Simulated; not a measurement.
MgSe in the rocksalt structure, relaxed with r2SCAN in a PAW code. Space group Fm-3m (No. 225), cubic; a = 5.473 Å in the conventional setting, 20.49 Å³ an atom. Mg is surrounded by 6 Se at 2.74 Å; Se is surrounded by 6 Mg at 2.74 Å.

The axes x, y and z are those of this cell:
```
CELL_PARAMETERS angstrom
0.00000 2.73627 2.73627
2.73627 0.00000 2.73627
2.73627 2.73627 0.00000
ATOMIC_POSITIONS crystal
Mg 0.00000 0.00000 0.00000
Se 0.50000 0.50000 0.50000
```

Unstrained: PBE gives an indirect gap of 1.805 eV, from Γ to X; the least direct gap is 2.529 eV at Γ. The r2SCAN gap is indirect, 2.477 eV (Γ to X), below the direct gap of 3.438 eV at Γ. HSE06 gives an indirect gap of 2.656 eV, from Γ to X; the least direct gap is 3.525 eV at Γ. Meshes: PBE 8×8×8, r2SCAN 8×8×8, HSE06 6×6×6. Strains are changes of length per length. After each strain the atoms were relaxed again with r2SCAN within the symmetry that the strain leaves, so tilts or polar shifts that break it weren't tested; points keep the names that they have in the unstrained zone. Spin-unpolarised throughout; all numbers are computed.

Question: Estimate what uniaxial +3.05 % along z, other directions held does to the gap.

Answer: PBE: the gap goes from 1.805 to 1.626 eV (-0.179 eV); with r2SCAN the top three valence levels at Γ, degenerate before, become 1+2 from the top over 140 meV. r2SCAN: the gap goes from 2.477 to 2.293 eV (-0.184 eV). HSE06: the gap goes from 2.656 to 2.456 eV (-0.200 eV). The r2SCAN energy rises by 6.6 meV an atom.

Question: One strain changed the r2SCAN stress by xx +5.70, yy +1.47, zz +1.47 GPa (compression positive) and the gap by -0.105 eV (PBE), -0.110 eV (r2SCAN), -0.112 eV (HSE06). Which kind of strain was it, and roughly how large?

Answer: Uniaxial -3.67 % along x, other directions held. The pattern of the stress gives the kind; the size needs the stiffness, so it is an estimate.

Question: One strain changed the r2SCAN stress by xx +1.49, yy +1.49, zz +1.49, xy +0.70, xz +0.70, yz +0.70 GPa (compression positive) and the gap by -0.106 eV (PBE), -0.110 eV (r2SCAN), -0.107 eV (HSE06). Which kind of strain was it, and roughly how large?

Answer: Uniaxial -2.13 % along [111], other directions held. The pattern of the stress gives the kind; the size needs the stiffness, so it is an estimate.

Spin-orbit coupling is left out.

The meshes of the hybrids are coarse, so their gaps aren't converged to the digits shown.

The splittings at Γ are without spin-orbit coupling, which regroups them where it is of like size or larger.

Wall times with 2 atoms in the input: PBE single point (4 runs), 0.98 to 1.8 s each; r2SCAN single point (4 runs), 2.1 to 4.1 s each; HSE06 single point (4 runs), 45 to 60 s each. They ran on 2 to 4 threads of Arm Neoverse N1 or Arm Neoverse V1. Launch command of the longest: `dft run input.yaml --threads 4 --pin off --max-ram 3686MiB --backend cpu --events-out ev --progress --plain --runs-dir out`. The times give a sense of scale, and aren't a controlled comparison. The hosts were shared with other jobs. The program was a development build.
